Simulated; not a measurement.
## Energy ranking of MgZn2O3 structures

These are results of DFT PBE, scalar-relativistic, plane waves, PAW, not measurements. Settings: cutoff 420 eV, Γ-centred meshes spaced at most about 0.3 Å⁻¹ (2π included), Gaussian smearing. No spin polarisation.

Energies over the elements count from the elements' standard structures at the same level (O₂ as a molecule), with no fitted energy shifts.

Temperature and zero-point effects are left out. The comparison covers the computed candidates alone. Kohn–Sham gaps at this level usually fall short of measured ones.

Invented guesses and database cells were relaxed alike, and ends that match in structure were merged. ΔE counts from the first row. Coordination counts O atoms around Mg and Zn (those within 1.25 times the shortest such distance or 1.15 times the sum of covalent radii). The ends were matched against large subsets of the Crystallography Open Database and the Materials Project, so a missing match doesn't prove that a structure is unreported.

| # | reached from | type and space group | atoms | Å³/atom | coordination | ΔE (meV/atom) | gap on mesh (eV) | in databases |
| --- | --- | --- | --- | --- | --- | --- | --- | --- |
| 1 | a cell proposed by chemical analogy | Cmc2_1 (No. 36) | 12 | 12.3 | Mg 4, Zn 4 | 0 | 1.62 | no match |
| 2 | a cell proposed by chemical analogy | P6_3mc (No. 186) | 12 | 12.3 | Mg 4, Zn 4 | 3 | 1.35 | no match |
| 3 | a cell proposed by chemical analogy | I-4m2 (No. 119) | 6 | 12.3 | Mg 4, Zn 4 | 14 | 1.41 | no match |
| 4 | Mg and Zn ordered on zinc blende sites | P3m1 (No. 156) | 6 | 12.3 | Mg 4, Zn 4 | 15 | 1.24 | no match |
| 5 | Li2HfO3 type (C2/m), changed on relaxing | Immm (No. 71) | 6 | 10.0 | Mg 6, Zn 6 | 81 | 1.56 | no match |
| 6 | Mg and Zn ordered on rock salt sites | I4/mmm (No. 139) | 6 | 10.0 | Mg 6, Zn 6 | 83 | 1.44 | no match |
| 7 | a Materials Project cell | P-3m1 (No. 164) | 6 | 10.0 | Mg 6, Zn 6 | 84 | 1.74 | Materials Project |

The lowest: Space group Cmc2_1 (No. 36), orthorhombic, a = 9.847 Å, b = 5.685 Å, c = 5.262 Å. Mg has 4 O at 1.99 Å; around Zn lie 4 O at 2.00–2.01 Å; around O on a site of symmetry 1 lie 1 Mg at 1.99 Å and 3 Zn at 2.00–2.01 Å; around O on a site of symmetry m lie 2 Mg at 1.99 Å and 2 Zn at 2.00 Å. Its energy over the elements is −1.828 eV/atom. Whether it is stable depends on the other phases of the system, which aren't compared here. It is an invented cell; the lowest one relaxed from a database has Mg and Zn ordered on rock salt sites, space group P-3m1 (No. 164) and lies 84 meV/atom higher.

```xyz
12
Lattice="4.9236 -2.8427 0.0000 4.9236 2.8427 0.0000 0.0000 0.0000 5.2621" Properties=species:S:1:pos:R:3 pbc="T T T"
Mg    4.9236   -0.9582    2.6252
Mg    4.9236    0.9582    5.2562
Zn    3.2826   -1.8878    0.0081
Zn    3.2826    1.8878    2.6391
Zn    6.5646    1.8878    2.6391
Zn    6.5646   -1.8878    0.0081
O     3.2919   -1.8962    3.2574
O     3.2919    1.8962    0.6264
O     6.5553    1.8962    0.6264
O     6.5553   -1.8962    3.2574
O     4.9236   -0.9256    0.6313
O     4.9236    0.9256    3.2623
```

The second: Space group P6_3mc (No. 186), hexagonal, a = 3.291 Å, c = 15.709 Å. Mg has 4 O at 1.98–2.00 Å; around Zn on its first site lie 4 O at 2.00–2.01 Å; Zn on its second site has 4 O at 2.00 Å; O on its first site has 1 Mg at 2.00 Å and 3 Zn at 2.00 Å; 2 more sites not described. Counting O atoms around Mg and Zn, the first and the second both have Mg 4, Zn 4. Shaken at random and relaxed again, row 4 came back. Cells without such a test can be saddle points.

```cif
data_structure
_symmetry_space_group_name_H-M 'P6_3mc'
_symmetry_Int_Tables_number 186
_cell_length_a 3.2912
_cell_length_b 3.2912
_cell_length_c 15.7094
_cell_angle_alpha 90.000
_cell_angle_beta 90.000
_cell_angle_gamma 120.000
_cell_volume 147.37
loop_
_atom_site_label
_atom_site_type_symbol
_atom_site_symmetry_multiplicity
_atom_site_Wyckoff_symbol
_atom_site_fract_x
_atom_site_fract_y
_atom_site_fract_z
_atom_site_occupancy
Mg1 Mg 2 b 0.33333 0.66667 0.99824 1
Zn1 Zn 2 b 0.33333 0.66667 0.66647 1
Zn2 Zn 2 b 0.66667 0.33333 0.83421 1
O1 O 2 b 0.33333 0.66667 0.12577 1
O2 O 2 b 0.33333 0.66667 0.79450 1
O3 O 2 b 0.66667 0.33333 0.96181 1
```

Some candidate types were left out of the draw beforehand, so a known form may be missing.
